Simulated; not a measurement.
# An In vacancy and a P vacancy, 6.41 Å apart on the ideal sites in zincblende InP, 62 atoms, charge 0

All numbers come from an electronic-structure code (PAW, plane waves, no spin–orbit coupling) at the single k point (¼, ¼, ¼) without its symmetry partners. The atoms were relaxed with PBEsol in a fixed cell; other functionals are single points on those atoms unless said otherwise. The valence top and gap of the host come from its small cell on a dense mesh, with the band extrema sought between the mesh points, lined up by the mean potential, PBEsol gap 0.57 eV, HSE06 gap 1.44 eV.

Cell: a = 11.756 Å, b = 11.756 Å, c = 11.756 Å, α = 90.00°, β = 90.00°, γ = 90.00°.

Nearest atoms after relaxation, from the placed atom (for vacancies from the middle of the vacant sites): In at 0.99 Å, P at 1.60 Å, In at 3.15 Å, In at 3.15 Å, P at 3.19 Å, P at 3.19 Å.

Chemical potentials μ are those of reference phases of the elements at zero temperature by the same functional (the usual solids, diamond for C, grey Sn, and the molecules H2, N2, O2, F2, Cl2, Br2 and S8).

```tsv
functional	E(defect) − E(host) − Σ nμ + q·E_VBM (eV)	monopole (eV)	alignment (eV)	formation energy at E_F = VBM (eV)	moment (μB)	wall time, shared host
PBEsol	5.50	0.00	0.00	5.50	0 (no spin)	26 s on NVIDIA H100 (relaxation)
```

Problem. Estimate the formation energy and moment that HSE06 gives on these atoms.

Solution. 6.26 eV at E_F = VBM, moment 0 (no spin).

HSE06 one-electron levels near the gap (the ten most localised at most), from the host's valence top:

| level (eV) | spin | filling | atoms sharing it | element of the atom with most weight |
| --- | --- | --- | --- | --- |
| -0.28 | both | 2.00 | 12.5 | P |
| 0.03 | both | 2.00 | 15.4 | P |
| 0.06 | both | 2.00 | 10.9 | P |
| 1.53 | both | 0.00 | 12.4 | In |

All elements are taken at their own reference at once; growth conditions shift these energies, within the limits that competing phases set.

One k point and a cell of this size can leave errors of several tenths of an eV in such numbers.
